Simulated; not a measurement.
# Nb wire along [100], 5 atoms a period: bands by functional and under strain, part 2 of 3

Aim: is the Nb wire along [100], 5 atoms a period a metal or a semiconductor?

DFT PBE, plane waves, PAW; relaxation of a wire's period (the session's first sound run).

So far. Step 2 (Relaxing the period): The cell's length comes to 3.140 Å with spin left out.

## 3. Bands of the perfect wire

This step: DFT PBE, plane waves, PAW; channels and complex bands of a perfect wire.

At the relaxed period the Bloch states of the perfect wire are found at each energy: those that move forward count the open channels, and those that decay describe how a disturbance dies away inside the wire itself. An energy step of 0.035 eV is under the 0.039 eV that the program asks for its thermal average at 300 K.

input.yaml

```yaml
crystal:
  lattice:
    - [10.11, 0.0, 0.0]
    - [0.0, 10.11, 0.0]
    - [0.0, 0.0, 3.1396512886]
  atoms:
    - { symbol: Nb, position: [0.5, 0.5, 0.0] }
    - { symbol: Nb, position: [0.355080967, 0.355080967, 0.5] }
    - { symbol: Nb, position: [0.355080967, 0.644919033, 0.5] }
    - { symbol: Nb, position: [0.644919033, 0.355080967, 0.5] }
    - { symbol: Nb, position: [0.644919033, 0.644919033, 0.5] }
kpoints:
  mp_grid: { grid: [1, 1, 26] }
  band_path: { path: ["Γ", Z], npoints: 50 }
scf:
  occupations: { method: fermi_dirac, width: 0.05 }
hamiltonian:
  xc: pbe
output:
  transmission:
    e_range: [-2, 2]
    de: 0.035
    kmesh: [1, 1]
    reduced_basis: true
    leads: [[0, 0]]
  dos: { e_range: [-5, 4] }
  write_potential: true
  write_density: true
  volumetric_format: npy
  elf: true
```

On the command line:

```
$ dft run input.yaml --threads 8 --pin off --max-ram 16384MiB --backend cpu --events-out ev --progress --plain --runs-dir out
```

Numbers of over 12 decimals in the logs are rounded to 6 here.

The program printed:

```text
[...]
Crystal: 5 atoms, lattice volume = 320.910 Å³
Basis set: ecut = 420 eV, 6255 PW (Γ)
Bands: 39, of which v1, the nominal top of the filled ones, is band 33 counted from 1 (32 counted from 0)
Symmetry: 16 space group operations
[...]
k-points: 14 of 26
[...]
SCF iter   1: F=—  HF=-22750.512489 eV  |F-HF|=—  |Δ(HF+E_count)|=         —  Δρ=8.32e-3  dr2=2.50e-1  ethr=1.77e-3  ⟨swp⟩=8.6  Hψ=2444  notcnv=0
[...]
SCF iter   9: F=-22750.469415 eV  HF=-22750.469415 eV  |F-HF|=1.50e-8  |Δ(HF+E_count)|=   1.31e-7  Δρ=2.14e-6  dr2=1.56e-8  ethr=1.54e-10  ⟨swp⟩=5.5  Hψ=1517  notcnv=0
SCF 1 converged in 9 iterations: F = -22750.469415 eV  dr2 = 1.56e-8
[...]
NSCF: frozen V_eff on 51 k-points
transmission: 4 of 24 steps passed
transmission: 8 of 24 steps passed
[...]
transmission: 24 of 24 steps passed
WARN: The output density's exchange-correlation potential varies sharply where the density is thin. Do not read a vacuum level from v_tot or v_xc, or from such a field of the output density. On a cell that repeats whose density bears no net charge and no dipole along the vacuum's axis use v_es (v_loc + v_h of the components); under efield.dipole_correction with no amplitude use v_es + v_field, which holds any externa [...]
SCF converged after 9 iterations
Free energy (F): -22750.469415 eV
[...]
Internal energy: -22750.384588 eV  (E = F + TS)
E sigma→0 (E₀):  -22750.427002 eV
Entropy (-TS):   -0.084828 eV (-16.966 meV/atom)
Fermi energy:    2.892019 eV
[...]
--- Band table (eV; the first three rows and the last of 14) ---
  k-point 0: bands = [... 29 lower, 1.6786, 1.6786, 2.8103, 2.8103, 3.1647, 3.4869, 3.4869, 3.5756, ... 2 higher]
  k-point 1: bands = [... 29 lower, 1.7688, 1.7688, 2.8537, 2.8537, 3.0874, 3.4983, 3.4983, 3.5391, ... 2 higher]
  k-point 2: bands = [... 29 lower, 1.8802, 1.8802, 2.9025, 2.9691, 2.9691, 3.3009, 3.5335, 3.5335, ... 2 higher]
  k-point 13: bands = [... 29 lower, 2.2451, 2.7234, 2.7234, 3.0883, 3.0883, 3.5616, 3.7185, 4.7126, ... 2 higher]
--- Transmission ---
  basis      : 885 plane waves across, 4 finite elements along
  points     : 1, standing for a mesh of 1 x 1
  filling    : by the input's occupations and mesh, since the crystals that have channels conduct as metals do. If one of these is a semiconductor, that mesh has misplaced its level
  energies   : 115 from -2.000000 to 1.990000 eV about the Fermi level, 0.035000 eV apart; the leads are filled to 0.000000 eV, and channels, transmission and decay are at -0.005000 eV
  crystal 0  : Nb5, at the sites [0, 0], period 3.1397 Å: whole cells are its period
    offset         : up to 0.0000 Å between an atom of the period and one for which it stands
    filled         : 14.7 meV over the level at which it is neutral
    channels       : 7.000000e0 a spin
    conductance    : 5.3454e14 S/m² at 300 K; may be off by some 0.0 % by where its bands' edges are placed, 0.4 % from the distance to neutral
```

It took 1.8 min on 8 threads of Arm Neoverse V1, shared host; peak memory 2.5 GiB.

Numbers from this step:

* energy at zero smearing: -22750.4270 eV
* channels at the energy nearest the Fermi level, one spin: 7
* conductance of the lead as this run defines it: 7.052 G₀
* band gap: 0 eV

Table of open channels of the lead, one spin by energy, zero at the Fermi level:

```csv
energy (eV),"open channels of the lead, one spin"
-2.000,2
-1.895,3
-1.790,3
-1.685,3
-1.615,5
-1.510,5
-1.405,5
-1.300,4
-1.195,9
-1.090,3
-0.985,4
-0.915,4
-0.810,4
-0.705,4
-0.600,3
-0.495,3
-0.390,5
-0.285,5
-0.215,5
-0.110,7
-0.005,7
0.100,7
0.205,9
0.310,8
0.415,8
0.485,8
0.590,4
0.695,4
0.800,3
0.905,4
1.010,4
1.115,7
1.185,7
1.290,8
1.395,8
1.500,8
1.605,12
1.710,11
1.815,10
1.885,10
```

The slowest values at each energy, most degenerate partners merged, listed up to 1.5 1/Å. The Im kz of the slowest decaying states by energy, zero at the Fermi level:

```csv
energy (eV),decay 1 (Å⁻¹),decay 2 (Å⁻¹),decay 3 (Å⁻¹),decay 4 (Å⁻¹)
-2.0000,0.109,0.123,0.184,0.362
-1.7550,0.0740,0.183,0.348,0.356
-1.5100,0.120,0.160,0.229,0.279
-1.2650,0.0299,0.0385,0.0908,0.161
-0.9850,0.130,0.156,0.160,0.172
-0.7400,0.139,0.165,0.215,0.256
-0.4950,0.0854,0.144,0.154,0.208
-0.2500,0.101,0.141,0.189,0.241
-0.0050,0.102,0.290,0.303,0.345
0.2400,0.196,0.317,0.321,0.392
0.4850,0.109,0.237,0.247,0.321
0.7650,0.0767,0.0896,0.107,0.134
1.0100,0.0538,0.0654,0.108,0.115
1.2550,0.107,0.198,0.306,0.351
1.5000,0.0360,0.223,0.279,0.341
1.7450,0.0224,0.194,0.241,0.268
```

Electronic bands along the path, in eV, zero at the Fermi level:

```csv
point,band 30,band 31,band 32,band 33,band 34,band 35,band 36,band 37
Γ,-1.21,-1.21,-0.08,-0.08,0.27,0.59,0.59,0.68
halfway,-0.90,-0.39,-0.34,-0.34,-0.07,0.49,0.49,0.87
Z,-0.65,-0.17,-0.17,0.20,0.20,0.67,0.83,1.82
```

Valence density in the ca plane at fractional y = 0.355, with atoms of Nb within 0.2 Å of it. It is the smooth field of the valence electrons, not physical close to the nuclei.

Values in e/Å³, 24 rows by 16 columns, each cell a mean:
```
0.0 0.0 0.0 0.0 0.0 0.0 0.0 0.0 0.0 0.0 0.0 0.0 0.0 0.0 0.0 0.0
0.0 0.0 0.0 0.0 0.0 0.0 0.0 0.0 0.0 0.0 0.0 0.0 0.0 0.0 0.0 0.0
0.0 0.0 0.0 0.0 0.0 0.0 0.0 0.0 0.0 0.0 0.0 0.0 0.0 0.0 0.0 0.0
0.0 0.0 0.0 0.0 0.0 0.0 0.0 0.0 0.0 0.0 0.0 0.0 0.0 0.0 0.0 0.0
0.0 0.0 0.0 0.0 0.0 0.0 0.0 0.1 0.1 0.1 0.0 0.0 0.0 0.0 0.0 0.0
0.1 0.1 0.1 0.1 0.1 0.2 0.2 0.3 0.3 0.3 0.2 0.2 0.1 0.1 0.1 0.1
0.1 0.1 0.2 0.2 0.4 0.8 1.4 2.0 2.2 2.0 1.4 0.8 0.4 0.2 0.2 0.1
0.2 0.2 0.3 0.5 1.2 2.6 4.1 4.8 4.9 4.8 4.1 2.6 1.2 0.5 0.3 0.2
0.2 0.3 0.4 0.7 1.6 3.4 4.9 5.0 4.7 5.0 4.9 3.4 1.6 0.7 0.4 0.3
0.2 0.2 0.3 0.4 0.9 1.8 2.9 3.8 4.0 3.8 2.9 1.8 0.9 0.4 0.3 0.2
0.2 0.2 0.2 0.3 0.4 0.5 0.8 1.0 1.1 1.0 0.8 0.5 0.4 0.3 0.2 0.2
0.2 0.2 0.2 0.2 0.3 0.3 0.3 0.4 0.4 0.4 0.3 0.3 0.3 0.2 0.2 0.2
0.2 0.2 0.2 0.3 0.3 0.4 0.4 0.5 0.5 0.5 0.4 0.4 0.3 0.3 0.2 0.2
0.2 0.2 0.3 0.3 0.5 0.9 1.5 2.1 2.3 2.1 1.5 0.9 0.5 0.3 0.3 0.2
0.2 0.3 0.3 0.6 1.3 2.7 4.2 4.8 4.8 4.8 4.2 2.7 1.3 0.6 0.3 0.3
0.2 0.2 0.3 0.7 1.6 3.4 4.9 5.0 4.7 5.0 4.9 3.4 1.6 0.7 0.3 0.2
0.2 0.2 0.2 0.4 0.8 1.7 2.8 3.7 4.0 3.7 2.8 1.7 0.8 0.4 0.2 0.2
0.1 0.1 0.1 0.2 0.2 0.4 0.6 0.8 0.9 0.8 0.6 0.4 0.2 0.2 0.1 0.1
0.1 0.1 0.1 0.1 0.1 0.1 0.1 0.1 0.1 0.1 0.1 0.1 0.1 0.1 0.1 0.1
0.0 0.0 0.0 0.0 0.0 0.0 0.0 0.0 0.0 0.0 0.0 0.0 0.0 0.0 0.0 0.0
0.0 0.0 0.0 0.0 0.0 0.0 0.0 0.0 0.0 0.0 0.0 0.0 0.0 0.0 0.0 0.0
0.0 0.0 0.0 0.0 0.0 0.0 0.0 0.0 0.0 0.0 0.0 0.0 0.0 0.0 0.0 0.0
0.0 0.0 0.0 0.0 0.0 0.0 0.0 0.0 0.0 0.0 0.0 0.0 0.0 0.0 0.0 0.0
0.0 0.0 0.0 0.0 0.0 0.0 0.0 0.0 0.0 0.0 0.0 0.0 0.0 0.0 0.0 0.0
```
Columns run along c (3.1 Å), rows up along a (10.1 Å). Atoms in or near the plane, at fractional coordinates: Nb at (0.50, 0.36), Nb at (0.50, 0.64).

ELF in the ca plane at fractional y = 0.355, with atoms of Nb within 0.2 Å of it. It is the smooth field of the valence electrons, not physical close to the nuclei.

Ten even steps from '_' (0.00) to '@' (0.76), each cell a mean:
```
________________________________
________________________________
........__________________......
----::::....__________....::::--
++==--::......______......::--==
**++--::....::------::....::--++
**++--::--++##@@@@@@##++--::--++
++==--==##@@@@%%**%%@@@@##==--==
++==--==%%@@@@++::++@@@@%%==--==
++==----++##@@@@@@@@@@##++----==
======------==++++++==------====
----==++++++++++++++++++++++==--
================================
++==------++**##%%##**++------==
++==----**@@@@##**##@@@@**----==
++==--==%%@@@@++::++@@@@%%==--==
++==----++%%@@@@@@@@@@%%++----==
**++--::::--++******++--::::--++
++++==::..................::==++
====--::....__________....::--==
::::::....______________....::::
....__________________________..
________________________________
________________________________
```
Columns run along c (3.1 Å), rows up along a (10.1 Å). Atoms in or near the plane, at fractional coordinates: Nb at (0.50, 0.36), Nb at (0.50, 0.64).

Electrostatic potential energy in the ca plane at fractional y = 0.355, with atoms of Nb within 0.2 Å of it. With pseudopotentials it is smooth inside the atoms' cores, unlike the true potential.

Ten even steps from '_' (-74 eV) to '@' (6 eV), each cell a mean:
```
@@@@@@@@@@@@@@@@@@@@@@@@@@@@@@@@
@@@@@@@@@@@@@@@@@@@@@@@@@@@@@@@@
@@@@@@@@@@@@@@@@@@@@@@@@@@@@@@@@
@@@@@@@@@@@@@@@@@@@@@@@@@@@@@@@@
@@@@@@@@@@@@@@@@@@@@@@@@@@@@@@@@
@@@@@@@@@@@@%%%%%%%%%%@@@@@@@@@@
@@@@@@@@%%##++======++##%%@@@@@@
@@@@@@%%**--..______..--**%%@@@@
@@@@%%##++::__________::++##%%@@
@@@@@@%%##++--......--++##%%@@@@
@@@@@@@@%%%%####**####%%%%@@@@@@
@@@@@@@@@@@@@@@@@@@@@@@@@@@@@@@@
@@@@@@@@@@@@%%%%%%%%%%@@@@@@@@@@
@@@@@@@@%%##++======++##%%@@@@@@
@@@@@@%%**--..______..--**%%@@@@
@@@@%%##++::__________::++##%%@@
@@@@@@%%##++--::..::--++##%%@@@@
@@@@@@@@%%%%####**####%%%%@@@@@@
@@@@@@@@@@@@@@@@@@@@@@@@@@@@@@@@
@@@@@@@@@@@@@@@@@@@@@@@@@@@@@@@@
@@@@@@@@@@@@@@@@@@@@@@@@@@@@@@@@
@@@@@@@@@@@@@@@@@@@@@@@@@@@@@@@@
@@@@@@@@@@@@@@@@@@@@@@@@@@@@@@@@
@@@@@@@@@@@@@@@@@@@@@@@@@@@@@@@@
```
Columns run along c (3.1 Å; values clipped at the 3rd and 97th percentile), rows up along a (10.1 Å). Atoms in or near the plane, at fractional coordinates: Nb at (0.50, 0.36), Nb at (0.50, 0.64).

By hand: the program gives 5.3454 × 10^14 S/m² over the cell's cross-section of 102.21 Å² = 1.022 × 10^-18 m², so one cell conducts 5.464 × 10^-4 S. Divided by G0 = 2e²/h = 7.748 × 10^-5 S this is 7.05 G0, a resistance of 1.83 kΩ.

At the computed energy nearest the Fermi level there are 7 channels a spin, and the thermal average gives 7.05 G₀.

## 4. Another level of theory, level LDA, cutoff 420 eV

This step: DFT LDA, plane waves, PAW; bands of a perfect wire at the PBE geometry.

The atoms stay at the PBE geometry and the functional changes. At fixed atoms LDA and the gradient-corrected functionals usually give like bands; this run checks that. Against the first PBE run of this kind, the mesh along the wire has 20 points against 26.

input.yaml, the sections that differ from step 3:

```yaml
kpoints:
  mp_grid: { grid: [1, 1, 20] }
  band_path: { path: ["Γ", Z], npoints: 50 }
hamiltonian:
  xc: lda
# crystal, scf: as in step 3
# output: removed
```

The program printed:

```text
[...]
Crystal: 5 atoms, lattice volume = 320.910 Å³
Basis set: ecut = 420 eV, 6255 PW (Γ)
Bands: 39, of which v1, the nominal top of the filled ones, is band 33 counted from 1 (32 counted from 0)
Symmetry: 16 space group operations
[...]
k-points: 11 of 20
[...]
SCF iter   1: F=—  HF=-22200.680064 eV  |F-HF|=—  |Δ(HF+E_count)|=         —  Δρ=8.91e-3  dr2=2.39e-1  ethr=1.77e-3  ⟨swp⟩=8.5  Hψ=1968  notcnv=0
[...]
SCF iter   9: F=-22200.622110 eV  HF=-22200.622110 eV  |F-HF|=9.49e-9  |Δ(HF+E_count)|=   5.78e-8  Δρ=3.41e-6  dr2=2.96e-8  ethr=1.54e-10  ⟨swp⟩=5.5  Hψ=1201  notcnv=0
SCF 1 converged in 9 iterations: F = -22200.622110 eV  dr2 = 2.96e-8
[...]
SCF converged after 9 iterations
Free energy (F): -22200.622110 eV
[...]
Internal energy: -22200.532611 eV  (E = F + TS)
E sigma→0 (E₀):  -22200.577361 eV
Entropy (-TS):   -0.089499 eV (-17.900 meV/atom)
Fermi energy:    2.626605 eV
[...]
--- Band table (eV; the first three rows and the last of 11) ---
  k-point 0: bands = [... 29 lower, 1.4078, 1.4078, 2.5321, 2.5321, 2.8851, 3.1888, 3.1888, 3.2533, ... 2 higher]
  k-point 1: bands = [... 29 lower, 1.5356, 1.5356, 2.6034, 2.6034, 2.7572, 3.2043, 3.2074, 3.2074, ... 2 higher]
  k-point 2: bands = [... 29 lower, 1.6799, 1.6799, 2.4827, 2.7795, 2.7795, 2.8775, 3.2247, 3.2651, ... 2 higher]
  k-point 10: bands = [... 29 lower, 1.9561, 2.4693, 2.4693, 2.8101, 2.8101, 3.3238, 3.4095, 4.3875, ... 2 higher]
```

Run time: 3.2 s. Hardware: 8 threads; peak memory 0.89 GiB; 23 s of CPU time.

This step gave:

```yaml
energy_at_zero_smearing: -22200.5774 eV
```

The electronic bands at the labelled points (eV, zero at the Fermi level):

```csv
point,band 30,band 31,band 32,band 33,band 34,band 35,band 36,band 37
Γ,-1.22,-1.22,-0.09,-0.09,0.26,0.56,0.56,0.63
halfway,-0.92,-0.38,-0.34,-0.34,-0.06,0.48,0.48,0.84
Z,-0.67,-0.16,-0.16,0.18,0.18,0.70,0.78,1.76
```

Bands cross the Fermi level, as under PBE at the relaxed period.

## 5. Another level of theory, level PBEsol, cutoff 420 eV

This step: DFT PBEsol, plane waves, PAW; bands of a perfect wire at the PBE geometry.

The atoms stay at the PBE geometry and the functional changes. At fixed atoms LDA and the gradient-corrected functionals usually give like bands; this run checks that. Against the first PBE run of this kind, the mesh along the wire has 20 points against 26.

input.yaml, as its differences from that of step 4:

```diff
@@ -17,2 +17,2 @@
 hamiltonian:
-  xc: lda
+  xc: pbesol
```

The program printed:

```text
[...]
Crystal: 5 atoms, lattice volume = 320.910 Å³
Basis set: ecut = 420 eV, 6255 PW (Γ)
Bands: 39, of which v1, the nominal top of the filled ones, is band 33 counted from 1 (32 counted from 0)
Symmetry: 16 space group operations
[...]
k-points: 11 of 20
[...]
--- Band table (eV; the first three rows and the last of 11) ---
  k-point 0: bands = [... 29 lower, 1.5941, 1.5941, 2.7231, 2.7231, 3.0763, 3.4041, 3.4041, 3.4886, ... 2 higher]
  k-point 1: bands = [... 29 lower, 1.7198, 1.7198, 2.7952, 2.7952, 2.9492, 3.4124, 3.4234, 3.4234, ... 2 higher]
  k-point 2: bands = [... 29 lower, 1.8615, 1.8615, 2.6755, 2.9714, 2.9714, 3.0698, 3.4437, 3.4838, ... 2 higher]
  k-point 10: bands = [... 29 lower, 2.1523, 2.6411, 2.6411, 3.0027, 3.0027, 3.4756, 3.6152, 4.6209, ... 2 higher]
[key lines of the parts left out:]
SCF converged after 9 iterations
Free energy (F): -22465.329541 eV
Fermi energy:    2.807521 eV
```

The job ended after 3.2 s (8 threads; peak memory 0.91 GiB).

The electronic bands at the labelled points (eV, zero at the Fermi level):

```csv
point,band 30,band 31,band 32,band 33,band 34,band 35,band 36,band 37
Γ,-1.21,-1.21,-0.08,-0.08,0.27,0.60,0.60,0.68
halfway,-0.91,-0.38,-0.34,-0.34,-0.06,0.49,0.49,0.86
Z,-0.66,-0.17,-0.17,0.20,0.20,0.67,0.81,1.81
```

Bands cross the Fermi level, as under PBE at the relaxed period.

## 6. Levels at the same atoms, level r2SCAN, cutoff 500 eV

This step: DFT r2SCAN, plane waves, PAW; bands of a perfect wire at the PBE geometry.

The atoms stay at the PBE geometry and the functional changes. r2SCAN also reads the kinetic-energy density; it often gives larger moments and wider gaps than PBE, at a higher cost. Against the first PBE run of this kind, the cutoff is 500 eV against 420 and the mesh along the wire has 20 points against 26.

input.yaml, as its differences from that of step 5:

```diff
@@ -17,2 +17,2 @@
 hamiltonian:
-  xc: pbesol
+  xc: r2scan
```

The program printed:

```text
[...]
Crystal: 5 atoms, lattice volume = 320.910 Å³
Basis set: ecut = 500 eV, 8207 PW (Γ), exchange–correlation on 300×300×96 points (64 copies of the dense FFT grid, shifted against one another)
Bands: 39, of which v1, the nominal top of the filled ones, is band 33 counted from 1 (32 counted from 0)
Symmetry: 16 space group operations
[...]
k-points: 11 of 20
[...]
--- Band table (eV; the first three rows and the last of 11) ---
  k-point 0: bands = [... 29 lower, 1.5768, 1.5768, 2.8557, 2.8557, 3.1439, 3.5861, 3.5861, 3.6798, ... 2 higher]
  k-point 1: bands = [... 29 lower, 1.7074, 1.7074, 2.9310, 2.9310, 3.0382, 3.4724, 3.6092, 3.6092, ... 2 higher]
  k-point 2: bands = [... 29 lower, 1.8454, 1.8454, 2.7871, 3.1118, 3.1118, 3.1133, 3.6054, 3.6832, ... 2 higher]
  k-point 10: bands = [... 29 lower, 2.2773, 2.6686, 2.6686, 3.1292, 3.1292, 3.4847, 3.9126, 4.7269, ... 2 higher]
[key lines of the parts left out:]
SCF converged after 10 iterations
Free energy (F): -22806.663954 eV
Fermi energy:    2.869911 eV
```

Run time: 8.1 s. Hardware: 8 threads; peak memory 1.5 GiB.

Bands cross the Fermi level, as under PBE at the relaxed period.

(Part 2 of 3 ends here.)

[Logs are printed without paths, hosts, clocks, repeated set-up lines and the standing remarks that a program may print on its own settings, such as how far it seeks lower states.]

[Hosts, paths, dates, database ids (printed as entryN), source tags and the programs' standing remarks are cut or masked in the printed files.]
